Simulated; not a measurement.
# B2Ru: a short molecular-dynamics run

A trajectory of B2Ru, an amorphous cell with 6 atoms that was not relaxed first: 30 steps of 1 fs under a Langevin thermostat at 600 K.

All numbers below are computed with an electronic-structure code (DFT PBE, plane waves, PAW, scalar-relativistic, no spin polarisation).

## (1) The structure to begin with

The cell holds 6 atoms (B4Ru2): a = 3.529 Å, b = 3.809 Å, c = 4.193 Å, α = 89.57°, β = 87.82°, γ = 97.14°.

As a file:

```cif
data_structure
_symmetry_space_group_name_H-M 'P 1'
_symmetry_Int_Tables_number 1
_cell_length_a 3.5289
_cell_length_b 3.8094
_cell_length_c 4.1931
_cell_angle_alpha 89.571
_cell_angle_beta 87.819
_cell_angle_gamma 97.141
_cell_volume 55.89
loop_
_atom_site_label
_atom_site_type_symbol
_atom_site_fract_x
_atom_site_fract_y
_atom_site_fract_z
_atom_site_occupancy
Ru1 Ru 0.26884 0.82086 0.18465 1
Ru2 Ru 0.58512 0.35496 0.88349 1
B1 B 0.32822 0.32570 0.41445 1
B2 B 0.04010 0.07248 0.71060 1
B3 B 0.13021 0.62452 0.70613 1
B4 B 0.74318 0.63941 0.43732 1
```

## (2) Molecular dynamics

Input file input.yaml:

```yaml
crystal:
  lattice:
    - [3.508712, -0.371653, -0.064438]
    - [-0.085384, 3.776315, -0.493716]
    - [0.297972, 0.579936, 4.142141]
  atoms:
    - { symbol: Ru, position: [0.268844, 0.820857, 0.184645] }
    - { symbol: Ru, position: [0.585123, 0.354962, 0.883492] }
    - { symbol: B, position: [0.328224, 0.325696, 0.414453] }
    - { symbol: B, position: [0.040096, 0.072483, 0.710599] }
    - { symbol: B, position: [0.130211, 0.62452, 0.706125] }
    - { symbol: B, position: [0.74318, 0.639412, 0.437317] }
kpoints:
  mp_grid: { grid: [4, 4, 4] }
magnetization:
  spin_polarized: false
scf:
  occupations: { method: cold, width: 0.15 }
hamiltonian:
  pseudopotentials: { kind: paw }
  xc: pbe
basis:
  ecutwfc: 420
md:
  timestep: 1.0
  n_steps: 30
  ensemble: nvt_langevin
  temperature: 600.0
  initial_velocities: maxwell_boltzmann
  seed: 949549
```

Started as:

```sh
$ dft run input.yaml --threads 2 --pin off --max-ram 2560MiB --backend cpu --events-out ev --progress --plain --runs-dir out
```

**Question.** What will these runs give? Wanted: temperature, first and last step; temperature, second half; potential energy, second half; mean square displacement, second half; bonds among non-metal atoms formed or broken.

As calculated:

| quantity | value |
| --- | --- |
| length | 30 steps of 1 fs |
| temperature, first and last step | 500 and 1206 K |
| temperature, second half | mean 837 K, from 433 to 1235 K |
| potential energy, second half | -52 meV/atom from the start |
| mean square displacement, second half | B 0.028, Ru 0.004 Å² |
| bonds among non-metal atoms formed or broken | 0 |

What this shows: Against a set 600 K the second half averages 837 K, going from 433 to 1206 K over that half; the potential energy of that half lies 52 meV/atom under the start, and the run is not yet in equilibrium. Over the second half B atoms stand 0.2 Å (root mean square) from where they began, and the farthest move is 0.3 Å. Averages from a run of 30 fs with 6 atoms are rough. The k-mesh is coarse for this cell.

Time and hardware: the run behind this (6 atoms in its input) needed 56 s of wall time on 2 threads of Arm Neoverse V1. The host was shared, and the program was a development build.
